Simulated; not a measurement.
## O started on an Al site in corundum Al2O3, 120 atoms, charge +1

All numbers come from an electronic-structure code (PAW, plane waves, no spin–orbit coupling) at the single k point (¼, ¼, ¼) without its symmetry partners. The atoms were relaxed with PBEsol in a fixed cell; other functionals are single points on those atoms unless said otherwise. The valence top and gap of the host come from its small cell on a dense mesh, with the band extrema sought between the mesh points, lined up by the mean potential, PBEsol gap 6.03 eV, HSE06 gap 7.99 eV. The charge correction uses an assumed dielectric constant of 10.

Cell: a = 9.548 Å, b = 9.548 Å, c = 13.014 Å, α = 90.00°, β = 90.00°, γ = 120.00°.

Nearest atoms after relaxation, from the placed atom (for vacancies from the middle of the vacant sites): O at 1.28 Å, O at 1.98 Å, O at 2.08 Å, O at 2.17 Å, O at 2.25 Å, O at 2.50 Å, Al at 2.74 Å, Al at 2.81 Å.

Chemical potentials μ are those of reference phases of the elements at zero temperature by the same functional (the usual solids, diamond for C, grey Sn, and the molecules H2, N2, O2, F2, Cl2, Br2 and S8).

```tsv
functional	E(defect) − E(host) − Σ nμ + q·E_VBM (eV)	monopole (eV)	alignment (eV)	formation energy at E_F = VBM (eV)	moment (μB)	wall time, shared host
PBEsol	11.69	0.19	-0.14	11.74	0 (no spin)	13 s on NVIDIA GB200 (relaxation)
HSE06	13.59	0.19	-0.13	13.65	0 (no spin)	25 s on NVIDIA GB200
```

HSE06 one-electron levels near the gap (the ten most localised at most), from the host's valence top, not corrected for the charge's images:

| level (eV) | spin | filling | atoms sharing it | element of the atom with most weight |
| --- | --- | --- | --- | --- |
| -0.25 | both | 2.00 | 35.3 | O |
| -0.23 | both | 2.00 | 42.0 | spread |
| -0.09 | both | 2.00 | 48.0 | spread |
| -0.07 | both | 2.00 | 43.3 | spread |
| 0.01 | both | 2.00 | 45.9 | spread |
| 0.05 | both | 2.00 | 18.2 | O |
| 0.15 | both | 2.00 | 10.9 | O |
| 0.46 | both | 2.00 | 3.2 | O |
| 1.51 | both | 0.00 | 6.7 | O |
| 1.59 | both | 0.00 | 6.0 | O |

The runs had no spin polarisation though PBEsol leaves holes or close levels at the Fermi level; a state of higher spin may be lower.

All elements are taken at their own reference at once; growth conditions shift these energies, within the limits that competing phases set.

One k point and a cell of this size can leave errors of several tenths of an eV in such numbers.

The added oxygen doesn't behave as a substitute for aluminium. It binds a lattice oxygen at 1.28 Å, far too short for a peroxide and between the bond lengths of molecular oxygen and superoxide. The remaining oxygen contacts are much too long for ordinary O–O single bonds.

Electron counting supports this picture. A peroxide unit in a triply negative aluminium vacancy would carry the full negative charge of that vacancy, so the +1 state lacks four electrons relative to it. The two empty oxygen levels at 1.51 and 1.59 eV, low in the HSE06 gap, can hold exactly these four. They are probably O–O π* states mixed with 2p orbitals of neighbouring oxygens, since each spreads beyond a single pair. Emptying π* strengthens and shortens the bond.

The large formation energy with both functionals fits the loss of strong Al–O ionic bonding, which one short O–O bond can't repay. The empty levels suggest that the defect would readily capture electrons, but without other charge states they fix neither a transition level nor the stable charge.
